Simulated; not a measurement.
O vacancy in Gd2TeO2, calculated

Computed with a plane-wave PAW code (scalar-relativistic, PAW set soft_2): PBEsol, collinear spin, 420 eV cutoff, k-mesh 2×2×2 shifted by half a step.

The relaxed host crystal (Kohn–Sham gap 1.13 eV):

```
Gd O Te
1.0
    -1.96105    1.96105    6.22253
     1.96105   -1.96105    6.22253
     1.96105    1.96105   -6.22253
Gd O Te
2 2 1
Direct
  0.33982 0.33982 0.00000
  0.66018 0.66018 0.00000
  0.75000 0.25000 0.50000
  0.25000 0.75000 0.50000
  0.00000 0.00000 0.00000
```

Supercell of 20 atoms, rows of the matrix [[-1,-1,-1],[2,0,2],[0,2,2]] times the cell vectors; O vacancy at (0.750, 0.250, 0.500) in fractions of the cell above. Atoms are relaxed at the host's cell. The cell loses 1 of its 8 O, so this is a heavily defective crystal.

Problem. How does the lattice relax around the defect, and where do the electrons go?

Solution. Distances from the empty O site (Å), by shell of the perfect crystal:

```
shell  perfect crystal  relaxed, charge 0
 4 Gd             2.26               2.31
  4 O             2.77               2.73
```

```csv
charge,moment of the cell (μB),gap of the cell on the mesh (eV),carriers
0,56.00,0.23,in a band of the host or near its edge
```

On this mesh the host's own supercell has a gap of 1.96 eV.

Problem. What do these numbers say about the valence and the carriers?

Solution. At charge 0 a carrier lies in a band of the host or at its edge (levels aligned by the semicore states), so it isn't shown to be bound to the defect (semilocal functionals spread carriers too far and can miss a bound one), and no level is taken from that state. At charge 0 the unpaired electrons sit on atoms with moments (μB): 8 Gd of 6.75.

No formation energy is given, since the neutral cell holds a carrier in a band.

Caveats: Gd without a U keeps its half-filled shell, but its 4f levels lie too near the Fermi level; open f or d shells may hold a state above the lowest; semilocal functionals make gaps too small, which shifts levels too; small supercell, so energies and levels can be off by tenths of an eV; the atoms kept the symmetry of the start, so a distorted state could lie lower.

Run times: 5 of the runs behind this (inputs of 5 to 20 atoms) took 10 to 67 s of wall time each (median 30 s), on 8 threads of Arm Neoverse V2. Among them: PBEsol single point (20 atoms), 10 s; PBEsol cell relaxation (2 runs, 5 atoms), 30 to 46 s each; PBEsol relaxation (19 atoms), 67 s. Launch command: `dft run input.yaml --threads 8 --pin off --max-ram 14336MiB --backend cpu --events-out ev --progress --plain --runs-dir out`. Each time covers all that its run computed. The machines were shared, and the program was a development build.
